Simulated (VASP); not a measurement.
# CdSe in VASP: further runs

The runs below take CdSe through single point, with PBE+D3(BJ).

Program: VASP 6.6.1. These are calculated values, not measurements. Logs are shortened: lines on timing, memory, paths and dates and some standing lists are left out, and cuts for length are marked.

### 1 Starting point

The cell holds a slab with vacuum, 2 atoms: a = 4.402 Å, b = 4.402 Å, c = 28.000 Å, α = 90.00°, β = 90.00°, γ = 120.00°.

The cell was built by a generator and needn't be a form met in nature.

### 2 Single point, PBE+D3(BJ)

File INCAR:

```
SYSTEM = CdSe
ALGO     = Normal         ! electronic algorithm
DIPOL    = 0.5 0.5 0.500
EDIFF    = 1E-6           ! SCF threshold, eV
ENCUT    = 520            ! plane-wave cutoff, eV
GGA      = PE             ! functional
IDIPOL   = 3            
ISIF     = 2              ! what is computed and relaxed
ISMEAR   = 0              ! smearing method
IVDW     = 12             ! dispersion correction
LASPH    = .TRUE.         ! aspherical terms in the spheres
LCHARG   = .TRUE.         ! write CHGCAR
LDIPOL   = .TRUE.       
LELF     = .TRUE.         ! ELF
LREAL    = .FALSE.        ! projectors in reciprocal space
LVACPOTAV= .TRUE.       
LVHAR    = .TRUE.       
LWAVE    = .FALSE.        ! write WAVECAR
NBANDS   = 16             ! bands
NELM     = 100            ! most SCF steps
PREC     = Accurate       ! precision mode
SIGMA    = 0.02           ! smearing width, eV
```

File KPOINTS:

```
k-points
0
G
  9 9 1
  0 0 0
```

File POSCAR:

```
CdSe
1.0
    4.4024657553      0.0000000000      0.0000000000
   -2.2012328777      3.8126471834      0.0000000000
    0.0000000000      0.0000000000     28.0000000000
Cd Se
1 1
Direct
    0.3333333333      0.6666666667      0.5061968857
    0.6666666667      0.3333333333      0.4938031143
```

Potentials or basis: VASP PAW PBE potentials, release 64 (Cd, Se).

On the command line:

```bash
$ cat potpaw_PBE.64/Cd/POTCAR potpaw_PBE.64/Se/POTCAR > POTCAR
$ mpirun -np 1 vasp_std > vasp.out
```

OUTCAR:

```text
SYSTEM = CdSe
   EDIFF = 1E-6
   ENCUT = 520
   GGA = PE
   ISIF = 2
   ISMEAR = 0
   IVDW = 12
   LASPH = .TRUE.
   LREAL = .FALSE.
   NELM = 100
   PREC = Accurate
 IVDW          = 12

 ion  position               nearest neighbor table
   1  0.333  0.667  0.506-   2 2.57   2 2.57   2 2.57
   2  0.667  0.333  0.494-   1 2.57   1 2.57   1 2.57

  LATTYP: Found a hexagonal cell.
 ALAT       =     4.4024657553
 C/A-ratio  =     6.3600721860

  Lattice vectors:

 A1 = (   4.4024657553,   0.0000000000,   0.0000000000)
 A2 = (  -2.2012328777,   3.8126471834,   0.0000000000)
 A3 = (   0.0000000000,   0.0000000000,  28.0000000000)

Analysis of symmetry for initial positions (statically):
=====================================================================
 Subroutine PRICEL returns:
 Original cell was already a primitive cell.

 Routine SETGRP: Setting up the symmetry group for a
 hexagonal supercell.

 Subroutine GETGRP returns: Found  6 space group operations
 (whereof  6 operations were pure point group operations)
 out of a pool of 24 trial point group operations.

The static configuration has the point symmetry C_3v.

Analysis of symmetry for dynamics (positions and initial velocities):
=====================================================================
 Subroutine PRICEL returns:
 Original cell was already a primitive cell.

 Routine SETGRP: Setting up the symmetry group for a
 hexagonal supercell.

 Subroutine GETGRP returns: Found  6 space group operations
 (whereof  6 operations were pure point group operations)
 out of a pool of 24 trial point group operations.

The dynamic configuration has the point symmetry C_3v.

 Subroutine INISYM returns: Found  6 space group operations
 (whereof  6 operations are pure point group operations),
 and found     1 'primitive' translations

----------------------------------------------------------------------------------------

                                     Primitive cell

  volume of cell :     469.9814

  direct lattice vectors                    reciprocal lattice vectors
     4.402465755  0.000000000  0.000000000     0.227145435  0.131142478  0.000000000
    -2.201232878  3.812647183  0.000000000     0.000000000  0.262284956  0.000000000
     0.000000000  0.000000000 28.000000000     0.000000000  0.000000000  0.035714286

  length of vectors
     4.402465755  4.402465755 28.000000000     0.262284956  0.262284956  0.035714286

  position of ions in fractional coordinates (direct lattice)
     0.333333333  0.666666667  0.506196886
     0.666666667  0.333333333  0.493803114

  ion indices of the primitive-cell ions
   primitive index   ion index
                 1           1
                 2           2

----------------------------------------------------------------------------------------

 KPOINTS: k-points

Automatic generation of k-mesh.
 Grid dimensions read from file:
 generate k-points for:    9    9    1

 Generating k-lattice:

  Cartesian coordinates                     Fractional coordinates (reciprocal lattice)
     0.025238382  0.014571386  0.000000000     0.111111111 -0.000000000  0.000000000
     0.000000000  0.029142773  0.000000000     0.000000000  0.111111111  0.000000000
     0.000000000  0.000000000  0.035714286     0.000000000  0.000000000  1.000000000

  Length of vectors
     0.029142773  0.029142773  0.035714286

  Shift w.r.t. Gamma in fractional coordinates (k-lattice)
     0.000000000  0.000000000  0.000000000

 Subroutine IBZKPT returns following result:
 ===========================================

 Found     12 irreducible k-points:

 Following reciprocal coordinates:
            Coordinates               Weight
  0.000000  0.000000  0.000000      1.000000
  0.111111 -0.000000  0.000000      6.000000
  0.222222  0.000000  0.000000      6.000000
  0.333333  0.000000  0.000000      6.000000
  0.444444  0.000000  0.000000      6.000000
  0.111111  0.111111  0.000000      6.000000
  0.222222  0.111111  0.000000     12.000000
  0.333333  0.111111  0.000000     12.000000
  0.444444  0.111111  0.000000      6.000000
  0.222222  0.222222  0.000000      6.000000
  0.333333  0.222222  0.000000     12.000000
  0.333333  0.333333  0.000000      2.000000
   k-points           NKPTS =     12   k-points in BZ     NKDIM =     12   number of bands    NBANDS=     16
   number of dos      NEDOS =    301   number of ions     NIONS =      2
   total plane-waves  NPLWV = 272160
   dimension x,y,z NGX =    36 NGY =   36 NGZ =  210
   dimension x,y,z NGXF=    72 NGYF=   72 NGZF=  420
   ions per type =               1   1
   NGX,Y,Z   is equivalent  to a cutoff of  13.59, 13.59, 12.47 a.u.
   NGXF,Y,Z  is equivalent  to a cutoff of  27.19, 27.19, 24.94 a.u.
 SYSTEM =  CdSe
   PREC   = accura    normal or accurate (medium, high low for compatibility)
   ISTART =      0    job   : 0-new  1-cont  2-samecut
   ICHARG =      2    charge: 1-file 2-atom 10-const
   ISPIN  =      1    spin polarized calculation?
   LNONCOLLINEAR =      F non collinear calculations
   LSORBIT =      F    spin-orbit coupling
   LASPH  =      T    aspherical Exc in radial PAW
   ENCUT  =  520.0 eV  38.22 Ry    6.18 a.u.   8.19  8.19 52.06*2*pi/ulx,y,z
   NELM   =    100;   NELMIN=  2; NELMDL= -5     # of ELM steps
   EDIFF  = 0.1E-05   stopping-criterion for ELM
   LREAL  =      F    real-space projection
   EDIFFG = 0.1E-04   stopping-criterion for IOM
   NSW    =      0    number of steps for IOM
   IBRION =     -1    ionic relax: 0-MD 1-quasi-New 2-CG
   NFREE  =      0    steps in history (QN), initial steepest desc. (CG)
   ISIF   =      2    stress and relaxation
   ISYM   =      2    0-nonsym 1-usesym 2-fastsym
   POTIM  = 0.5000    time-step for ionic-motion
   TEBEG  =    0.0;   TEEND  =   0.0 temperature during run
   PSTRESS=    0.0 pullay stress
   NELECT =      18.0000    total number of electrons
   NUPDOWN=      -1.0000    fix difference up-down
   EMIN   =  10.00;   EMAX   =-10.00  energy-range for DOS
   EFERMI =   0.00;   METHOD = LEGACY
   ISMEAR =     0;   SIGMA  =   0.02  broadening in eV -4-tet -1-fermi 0-gaus
   EFERMI_NEDOS =   21; number of points for ismear=-14 and -15
   IALGO  =     38    algorithm
   IMIX   =      4    mixing-type and parameters
     AMIX     =   0.40;   BMIX     =  1.00
     AMIX_MAG =   1.60;   BMIX_MAG =  1.00
  volume/ion in A,a.u.               =     234.99      1585.80
  Fermi-wavevector in a.u.,A,eV,Ry     =   0.551830  1.042808  4.143199  0.304517
  Thomas-Fermi vector in A             =   1.584005
   LORBIT       =      0    0 simple, 1 ext, 2 COOP (PROOUT), +10 PAW based schemes
   GGA     = PE    functional components
   LHFCALC =     F    Hartree Fock is set to
   AEXX    =    0.0000 exact exchange contribution
   IVDW    =    12    specifies the selected vdW correction
   LEPSILON=     F    determine dielectric tensor
   LRPA    =     F    only Hartree local field effects (RPA)
 non-spin polarized calculation
 Gauss-broadening in eV      SIGMA  =   0.02
  energy-cutoff  :      520.00
  volume of cell :      469.98
 maximum number of plane-waves:     12680
 NGX is ok and might be reduce to    36
   NGX = 17   NGY = 17   NGZ =105

 dipolmoment           0.000000      0.000000      0.000002 electrons x Angstroem

 number of electron      18.0000005 magnetization

 dipolmoment           0.000000      0.000000     -0.069138 electrons x Angstroem

 Free energy of the ion-electron system (eV)
  ---------------------------------------------------
  ext. energy  EPLUGINS =         0.00000000
  ---------------------------------------------------
  free energy    TOTEN  =        -4.97852016 eV

  energy without entropy =       -4.97852016  energy(sigma->0) =       -4.97852016

 E-fermi :  -4.7550     XC(G=0):  -1.4884

 val. band max:       -4.9022242575   @ k =   0.0000   0.0000   0.0000
 cond. band min:      -3.6289270967   @ k =   0.0000   0.0000   0.0000
 fundamental gap:      1.2732971607
 Fermi energy:        -4.7550157905

 k-point     1 :       0.0000    0.0000    0.0000
  band No.  band energies     occupation
      1     -16.7657      2.00000
      2     -12.6974      2.00000
      3     -12.6974      2.00000
      4     -12.2969      2.00000
      5     -12.2969      2.00000
      6     -12.1527      2.00000
[... 8 lines left out ...]
     15       1.4900      0.00000
     16       1.6214      0.00000

 k-point     2 :       0.1111   -0.0000    0.0000
  band No.  band energies     occupation
      1     -16.7330      2.00000
      2     -12.6804      2.00000
      3     -12.6734      2.00000
      4     -12.3073      2.00000
      5     -12.2977      2.00000
      6     -12.1383      2.00000
[... 8 lines left out ...]
     15       1.3913      0.00000
     16       1.6295      0.00000

 k-point     3 :       0.2222    0.0000    0.0000
  band No.  band energies     occupation
      1     -16.6496      2.00000
      2     -12.6250      2.00000
      3     -12.6113      2.00000
      4     -12.3313      2.00000
      5     -12.2993      2.00000
      6     -12.0997      2.00000
[... 8 lines left out ...]
     15       1.5872      0.00000
     16       2.0088      0.00000

 k-point     4 :       0.3333    0.0000    0.0000
  band No.  band energies     occupation
      1     -16.5538      2.00000
      2     -12.5393      2.00000
      3     -12.5388      2.00000
      4     -12.3544      2.00000
      5     -12.2994      2.00000
      6     -12.0420      2.00000
[... 8 lines left out ...]
     15       2.3109      0.00000
     16       2.5358      0.00000
[... 96 lines left out ...]
 k-point    10 :       0.2222    0.2222    0.0000
  band No.  band energies     occupation
      1     -16.5120      2.00000
      2     -12.5495      2.00000
      3     -12.4699      2.00000
      4     -12.3594      2.00000
      5     -12.3062      2.00000
      6     -11.9834      2.00000
[... 8 lines left out ...]
     15       2.3142      0.00000
     16       2.7611      0.00000

 k-point    11 :       0.3333    0.2222    0.0000
  band No.  band energies     occupation
      1     -16.4643      2.00000
      2     -12.5008      2.00000
      3     -12.4485      2.00000
      4     -12.3640      2.00000
      5     -12.3130      2.00000
      6     -11.9005      2.00000
[... 8 lines left out ...]
     15       3.0003      0.00000
     16       3.3195      0.00000

 k-point    12 :       0.3333    0.3333    0.0000
  band No.  band energies     occupation
      1     -16.4479      2.00000
      2     -12.4715      2.00000
      3     -12.4611      2.00000
      4     -12.3632      2.00000
      5     -12.3215      2.00000
      6     -11.8543      2.00000
[... 8 lines left out ...]
     15       3.5604      0.00000
     16       3.6447      0.00000

------------------------ aborting loop because EDIFF is reached ----------------------------------------

 Edisp (eV)   -0.27459

 E8    (eV) :    -0.1256

  FORCE on cell =-STRESS in cart. coord.  units (eV):
  Direction    XX          YY          ZZ          XY          YZ          ZX
  --------------------------------------------------------------------------------------
  -------------------------------------------------------------------------------------
  Total       0.14721     0.14721     0.00659    -0.00000     0.00000     0.00000
  in kB       0.50183     0.50183     0.02247    -0.00000     0.00000     0.00000
  external pressure =        0.34 kB  Pullay stress =        0.00 kB

 VOLUME and BASIS-vectors are now :
 -----------------------------------------------------------------------------
  energy-cutoff  :      520.00
  volume of cell :      469.98
      direct lattice vectors                 reciprocal lattice vectors
     4.402465755  0.000000000  0.000000000     0.227145435  0.131142478  0.000000000
    -2.201232878  3.812647183  0.000000000     0.000000000  0.262284956  0.000000000
     0.000000000  0.000000000 28.000000000     0.000000000  0.000000000  0.035714286

 POSITION                                       TOTAL-FORCE (eV/Angst)
 -----------------------------------------------------------------------------------
     -0.00000      2.54176     14.17351        -0.000000      0.000000      0.018550
      2.20123      1.27088     13.82649         0.000000     -0.000000     -0.018550
 -----------------------------------------------------------------------------------
    total drift:                               -0.000000      0.000000     -0.000372

  FREE ENERGIE OF THE ION-ELECTRON SYSTEM (eV)
  ---------------------------------------------------
  free  energy   TOTEN  =        -5.2531057816 eV

  energy  without entropy=       -5.2531057816  energy(sigma->0) =       -5.25310578

 vacuum level on the upper side and lower side of the slab         0.373         1.118
```

It took 86 s on 1 thread of Intel Xeon 6975P-C (Granite Rapids), shared host; peak memory 0.64 GiB.

What came out:

* Free energy: -5.2531 eV
* Largest force: 0.019 eV/Å
* Band gap on the k mesh: 1.27 eV, direct
* Dispersion energy per atom: -0.137 eV
* Ionisation potential of the upper face: 5.28 eV

Forces in eV/Å, atoms in the order of the input:
```
Cd   0.000  0.000  0.019
Se   0.000  0.000 -0.019
```

As with any semilocal functional, this PBE gap is likely too small.

### 3 Single point, PBE+D3(BJ)

This run uses another cell than the first one, of 243.37 Å³/atom, 1.036 times its volume.

File INCAR:

```
PREC = Accurate
ENCUT = 520
EDIFF = 1E-7
ISMEAR = 0
SIGMA = 0.02
LREAL = False
LASPH = True
NELM = 100
ALGO = Fast
ISIF = 2
LWAVE = False
LCHARG = True
LDIPOL = True
IDIPOL = 3
DIPOL = 0.5 0.5 0.500
GGA = PE
IVDW = 12
LELF = True
LVHAR = True
LVACPOTAV = True
NBANDS = 16
```

File KPOINTS:

```
regular mesh
0
Gamma
  9 9 1
```

File POSCAR:

```
CdSe
1.0
    4.4802285656      0.0000000000      0.0000000000
   -2.2401142828      3.8799917526      0.0000000000
    0.0000000000      0.0000000000     28.0000000000
Cd Se
1 1
Direct
    0.3333333333      0.6666666667      0.5094285714
    0.6666666667      0.3333333333      0.4905714286
```

Potentials or basis: VASP PAW PBE potentials, release 64 (Cd, Se).

On the command line:

```bash
$ cat potpaw_PBE.64/Cd/POTCAR potpaw_PBE.64/Se/POTCAR > POTCAR
$ mpirun -np 1 vasp_std > vasp.out
```

Run time: 2.2 min. Hardware: 1 thread of Intel Xeon 6975P-C (Granite Rapids), shared host; peak memory 0.6 GiB.

It converged, with:

- Free energy: -5.2117 eV
- Largest force: 0.256 eV/Å
- Band gap on the k mesh: 1.27 eV, direct
- Dispersion energy per atom: -0.131 eV
- Ionisation potential of the upper face: 5.09 eV

Forces on the atoms (eV/Å):
```
Cd   0.000  0.000 -0.256
Se   0.000  0.000  0.256
```

Levels at points of the mesh, in eV from the valence-band top:
```
           k point  band 7  band 8  band 9  band 10  band 11  band 12
(0.00, 0.00, 0.00)   -1.26    0.00    0.00     1.27     4.29     5.28
```

Expect the measured gap to be larger: semilocal functionals such as PBE lack the derivative discontinuity.
